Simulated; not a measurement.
Theory: DFT PBE, scalar-relativistic, plane waves, PAW. All cells share a 420 eV cutoff and Γ-centred k meshes spaced at most about 0.3 Å⁻¹ (about 0.25 or finer for metals, 2π included). No spin polarisation.

These are static total energies at zero pressure.

Two forms of Zr₂W were relaxed alike.

A.

Space group I4/mcm (No. 140). a = 6.819 Å, b = 6.819 Å, c = 5.549 Å, α = 90.00°, β = 90.00°, γ = 90.00°
```csv
atom,site,symmetry,x,y,z
Zr,8h,m.2m,0.1667,0.6667,0.5000
W,4a,422,0.0000,0.0000,0.7500
```

B.

Space group P6/mmm (No. 191). a = 4.928 Å, b = 4.928 Å, c = 2.809 Å, α = 90.00°, β = 90.00°, γ = 120.00°
```tsv
atom	site	symmetry	x	y	z
Zr	2d	-6m2	0.3333	0.6667	0.5000
W	1a	6/mmm	0.0000	0.0000	0.0000
```

Question: Which is lower in energy, and by how much?

Answer: A is lower, by 101 meV/atom. A has space group I4/mcm (No. 140), 21.5 Å³/atom and no gap on its mesh; B has space group P6/mmm (No. 191), 19.7 Å³/atom and no gap. Counting all near atoms (those within 1.25 times the shortest distance at each site; a plus sign parts nearer from farther groups), A has Zr 4+3+8, W 10 and B has Zr 5+6, W 2+12. The lower one is the more open, so pressure narrows the difference. Even the lower one lies +0.19 eV/atom against the reference forms of the elements (uncorrected), so neither is stable at this level. In A, Zr has 4 W at 2.90 Å, 3 Zr at 3.21 Å and 8 Zr at 3.59 Å; W has 2 W at 2.77 Å and 8 Zr at 2.90 Å. In B, around Zr lie 5 Zr at 2.81–2.85 Å and 6 W at 3.17 Å; around W lie 2 W at 2.81 Å and 12 Zr at 3.17 Å. Both come from invented guesses.

Spin–orbit coupling, which can matter for W, is left out. Cells relaxed within their symmetry can be saddle points.
